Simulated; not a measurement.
Molecular dynamics on a 2×2×1 supercell (16 atoms) of ZnSe (NiAs type), relaxed with r2SCAN. Forces come from PBEsol: a Langevin thermostat at fixed volume, 1700 K, steps of 3 fs. Computed, non-magnetic; the trajectory is short and the cell small, so nothing here is a converged average. The structure comes from a prototype and may be hypothetical.

```yaml
crystal:
  lattice:
    - [7.5593395198, -1.0e-10, 0.0]
    - [-3.7796697598, 6.54658006, 0.0]
    - [0.0, 0.0, 6.1318974016]
  atoms:
    - { symbol: Zn, position: [0.0, 0.0, 0.0] }
    - { symbol: Zn, position: [0.0, 0.0, 0.5] }
    - { symbol: Se, position: [0.1666666667, 0.3333333333, 0.25] }
    - { symbol: Se, position: [0.3333333333, 0.1666666667, 0.75] }
    - { symbol: Zn, position: [0.0, 0.5, 0.0] }
    - { symbol: Zn, position: [0.0, 0.5, 0.5] }
    - { symbol: Se, position: [0.1666666667, 0.8333333333, 0.25] }
    - { symbol: Se, position: [0.3333333333, 0.6666666667, 0.75] }
    - { symbol: Zn, position: [0.5, 0.0, 0.0] }
    - { symbol: Zn, position: [0.5, 0.0, 0.5] }
    - { symbol: Se, position: [0.6666666667, 0.3333333333, 0.25] }
    - { symbol: Se, position: [0.8333333333, 0.1666666667, 0.75] }
    - { symbol: Zn, position: [0.5, 0.5, 0.0] }
    - { symbol: Zn, position: [0.5, 0.5, 0.5] }
    - { symbol: Se, position: [0.6666666667, 0.8333333333, 0.25] }
    - { symbol: Se, position: [0.8333333333, 0.6666666667, 0.75] }
kpoints:
  mp_grid: { grid: [3, 3, 2] }
hamiltonian:
  xc: pbesol
scf:
  occupations: { method: fermi_dirac, width: 0.146 }
md:
  ensemble: nvt_langevin
  temperature: 1700
  timestep: 3.0
  n_steps: 40
  initial_velocities: maxwell_boltzmann
  seed: 2387
```

Command: `dft run input.yaml --threads 4 --pin off --max-ram 3686MiB --backend cpu --events-out ev --progress --plain --runs-dir out`. It ended after 7.6 min on 4 threads of Arm Neoverse N1 (shared host), load about 0.9 per core; peak host memory 1.5 GiB.

```tsv
step	t (fs)	T (K)	free energy F from step 0 (meV/atom)	kinetic energy (meV/atom)	largest force (eV/Å)
0	0	1594	0.0	206.0	0.00
1	3	1524	0.9	197.0	0.19
2	6	1452	3.5	187.7	0.40
3	9	1292	7.9	167.0	0.58
4	12	1233	13.6	159.3	0.73
5	15	1288	20.4	166.5	0.86
6	18	1198	28.3	154.9	1.09
7	21	1128	37.3	145.8	1.37
8	24	1207	47.7	156.0	1.70
9	27	1161	59.4	150.1	2.10
10	30	1197	71.6	154.7	2.50
11	33	1086	83.7	140.3	2.91
12	36	1075	94.8	139.0	3.30
13	39	975	104.4	126.0	3.60
14	42	1020	112.5	131.9	3.76
15	45	1029	119.1	133.0	3.85
16	48	1099	123.9	142.1	3.87
17	51	1068	125.2	138.1	3.64
18	54	1288	121.6	166.5	3.11
19	57	1211	115.6	156.6	2.48
20	60	1300	110.5	168.0	2.09
21	63	1372	106.5	177.4	1.94
```

The temperature starts at 1594 K, is lowest at step 13 (975 K, 39 fs) and ends at 1372 K. The atoms start on their lattice sites with kinetic energy alone, so much of it first passes into potential energy. By the last step the atoms have moved 0.29 Å in the root mean square, the drift of the whole cell taken out, 0.46 Å at most. The job's limit cut the run after 21 of 40 steps.

Positions (Å) and forces (eV/Å) at step 21:
```
Zn   0.035   0.251   0.036     0.313  -0.547   0.088
Zn   0.134   0.035   3.499    -0.813  -0.270  -0.829
Se  -0.107   2.210   1.374    -1.070  -0.413   1.367
Se   1.973   1.074   4.502    -0.241   0.499   0.488
Zn  -1.828   3.257  -0.090    -0.142  -0.338   0.532
Zn  -2.004   3.685   3.344     0.704  -0.374  -1.123
Se  -1.619   5.336   1.408    -0.916   0.160   0.539
Se   0.007   4.427   4.702     0.768  -0.351  -0.993
Zn   3.916   0.116   0.215    -0.431  -0.568   0.341
Zn   3.861  -0.113   3.003    -0.053  -0.078  -0.145
Se   3.578   2.089   1.678     0.799   0.684  -0.647
Se   5.355   0.872   4.689     1.486   1.107  -0.582
Zn   1.526   3.146   0.115     1.329   0.554  -0.567
Zn   2.167   3.411   3.065    -0.539   0.367   0.559
Se   2.167   5.571   1.523     0.051  -0.584   0.774
Se   3.882   4.368   4.781    -1.245   0.152   0.198
```
